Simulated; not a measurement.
NbW:

```
CELL_PARAMETERS angstrom
0.00000 2.67934 2.67934
2.67934 0.00000 2.67934
2.67934 2.67934 0.00000
ATOMIC_POSITIONS crystal
Nb 0.00000 0.00000 0.00000
W 0.50000 0.50000 0.50000
```

The cell was built by a generator and needn't be a form met in nature.

```yaml
Program: an electronic-structure code
Task: relaxation of cell and atoms
Functional: PBEsol
Dispersion: D4
Potentials_or_basis: built-in PAW
Cutoff: "420 eV (not typed: the program's choice for these potentials)"
k_mesh: 9 × 9 × 9
Occupations: fermi-dirac, width 0.05 eV
Spin: no spin polarisation
```

At the start: volume 19.23 Å³/atom.

Task: Where does the relaxation end?

Result: It ends after 6 steps and the volume is 18.30 Å³/atom (-4.8 %); space group Fm-3m (No. 225, to 0.05 Å).

The path:
```csv
step,energy change (eV),largest force (eV/Å),volume (Å³)
1,0.0000,0.0000,38.47
2,-0.0517,0.0000,36.86
3,-0.0528,0.0000,36.57
4,-0.0528,0.0000,36.62
5,-0.0528,0.0000,36.61
6,-0.0525,0.0000,36.61
```

Final structure:
```xyz
2
Lattice="0.0000 2.6354 2.6354 2.6354 0.0000 2.6354 2.6354 2.6354 0.0000" Properties=species:S:1:pos:R:3 pbc="T T T"
Nb    0.0000    0.0000    0.0000
W     2.6354    2.6354    2.6354
```

Caveat: the plane-wave basis is chosen anew once the cell has moved, so the energies of steps on either side of that aren't comparable; pairwise dispersion overbinds metals, which lowers pressure and volume; the PAW data sets come from PBE, with cores solved anew for the run's functional, which leaves a small shift of forces and pressure.

Cost: the PBEsol+D4 cell relaxation behind this (2 atoms in its input) took 7 s of wall time on 2 threads of Arm Neoverse V2, with a peak memory of 0.33 GiB. The command was `dft run input.yaml --threads 2 --pin off --max-ram 5632MiB --backend cpu --events-out ev --progress --plain --runs-dir out`. The host was shared, and the program was a development build.
